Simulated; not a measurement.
## 5 guesses for TlPb2 and where they end

Theory: DFT PBE, scalar-relativistic, plane waves, PAW. All cells share a 420 eV cutoff and Γ-centred k meshes spaced at most about 0.3 Å⁻¹ (about 0.25 or finer for metals, 2π included). No spin polarisation in the final relaxations.

Each guess was relaxed in cell and atoms at zero pressure, within the symmetry of its start. All energies are static (0 K, no zero-point motion). Coordination counts all near atoms (those within 1.25 times the shortest distance at each site; a plus sign parts nearer from farther groups).

```tsv
guess	made from	start group	V start (Å³/atom)	end group	V end (Å³/atom)	coordination at the end	gap on mesh (eV)	E over the lowest end (meV/atom)
1	HfV2 type	Fd-3m	32.1	Fd-3m (cubic Laves (C15))	34.3	Tl 16, Pb 6+6	0	58
2	random cell	P6/mmm	35.2	P6/mmm	32.9	Tl 8, Pb 8	0	118
3	TiH2 type	Fm-3m	25.4	?	?	?	?	?
4	NbS2 type	R-3m	28.2	R-3m	31.8	Tl 12, Pb 12	0	0
5	YHg2 type	P6/mmm	28.1	P6/mmm	32.1	Tl 14, Pb 11	0	28
```

Guess 3 as it starts:

```cif
data_structure
_symmetry_space_group_name_H-M 'Fm-3m'
_symmetry_Int_Tables_number 225
_cell_length_a 6.7332
_cell_length_b 6.7332
_cell_length_c 6.7332
_cell_angle_alpha 90.000
_cell_angle_beta 90.000
_cell_angle_gamma 90.000
_cell_volume 305.26
loop_
_atom_site_label
_atom_site_type_symbol
_atom_site_symmetry_multiplicity
_atom_site_Wyckoff_symbol
_atom_site_fract_x
_atom_site_fract_y
_atom_site_fract_z
_atom_site_occupancy
Tl1 Tl 4 a 0.00000 0.00000 0.00000 1
Pb1 Pb 8 c 0.25000 0.75000 0.75000 1
```

Q: Predict the end of this guess and its energy over the lowest end.

A: It ends in the fluorite type, space group Fm-3m (No. 225), with a = 7.529 Å, 35.6 Å³/atom and no gap. It lies 151 meV/atom over the lowest end, above guess 2 and so the highest of the set. Counting all near atoms, this end has Tl 8, Pb 4+6 and the lowest (guess 4) has Tl 12, Pb 12.

Space group Fm-3m (No. 225). a = 7.529 Å, b = 7.529 Å, c = 7.529 Å, α = 90.00°, β = 90.00°, γ = 90.00°
| atom | site | symmetry | x | y | z |
| --- | --- | --- | --- | --- | --- |
| Tl | 4a | m-3m | 0.0000 | 0.0000 | 0.0000 |
| Pb | 8c | -43m | 0.2500 | 0.7500 | 0.7500 |

The zero of energy is the elements' standard structures at the same level; no fitted shifts are applied.

Q: Is the lowest end bound against the elements?

A: Too close to call: its formation energy is 0.00 eV/atom. The formation energy is too near zero to say whether this cell lies below the elements.

Spin–orbit coupling, which can matter for Pb and Tl, is left out. Cells relaxed within their symmetry can be saddle points. A lower structure may well exist outside this small set. Some types were kept out of the candidates beforehand, so the set may lack a known form.

Cost: 5 of the runs behind this (PBE cell relaxation; inputs of 3 to 6 atoms) took 19 s to 3.8 min of wall time each (median 78 s), on one thread of Arm Neoverse V2. Launch command: `dft run input.yaml --threads 1 --pin off --max-ram 2560MiB --backend cpu --events-out ev --progress --plain --runs-dir out`. The hosts were shared, and the program was a development build.
